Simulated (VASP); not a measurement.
A run of VASP 6.6.1:

Contents of INCAR:

```
SYSTEM = H6C3O
ALGO     = Normal         ! electronic algorithm
EDIFF    = 1E-7           ! SCF threshold, eV
EDIFFG   = -0.03          ! ionic threshold
ENCUT    = 400            ! plane-wave cutoff, eV
GGA      = CA             ! functional
IBRION   = 2              ! ionic algorithm
ISIF     = 2              ! what is computed and relaxed
ISMEAR   = 0              ! smearing method
ISYM     = 0            
LASPH    = .True.         ! aspherical terms in the spheres
LCHARG   = .False.        ! write CHGCAR
LREAL    = .False.        ! projectors in reciprocal space
LWAVE    = .False.        ! write WAVECAR
NELM     = 100            ! most SCF steps
NSW      = 120            ! ionic steps
PREC     = Accurate       ! precision mode
SIGMA    = 0.01           ! smearing width, eV
```

KPOINTS

```
k-points
0
Gamma
  1 1 1
  0 0 0
```

The input POSCAR:

```
H6C3O
1.0
   14.7357819089      0.0000000000      0.0000000000
    0.0000000000     15.2357819089      0.0000000000
    0.0000000000      0.0000000000     15.7357819089
C O H
3 1 6
Selective dynamics
Direct
    0.4932542830      0.4430135704      0.5451024154  F F F
    0.5252946071      0.4981338758      0.4699788444  T T T
    0.4854983230      0.5887669288      0.4711834047  T T T
    0.5248391241      0.6549013553      0.4527986598  T T T
    0.5205085170      0.3768859614      0.5406609464  T T T
    0.4195606827      0.4389122461      0.5461893885  T T T
    0.5160000390      0.4718204528      0.6046321263  T T T
    0.5991702761      0.5026398204      0.4682025725  T T T
    0.5027426225      0.4675322373      0.4106780582  T T T
    0.4131315257      0.5902110338      0.4905735839  T T T
```

Potentials or basis: VASP PAW LDA potentials, release 64 (C, O, H).

Run with:

```bash
$ cat potpaw_LDA.64/C/POTCAR potpaw_LDA.64/O/POTCAR potpaw_LDA.64/H/POTCAR > POTCAR
$ mpirun -np 1 vasp_gam > vasp.out
```

Hardware: 1 thread of Intel(R) Xeon(R) 6975P-C (Granite Rapids), with other jobs on the host.

**Question.** Estimate the wall time of this run.

**Answer.** It took 13 min on 1 thread of Intel(R) Xeon(R) 6975P-C (Granite Rapids), with other jobs on the host, peak memory 1.3 GiB. Counts: scf iterations 284, k points 1, ion steps 22.
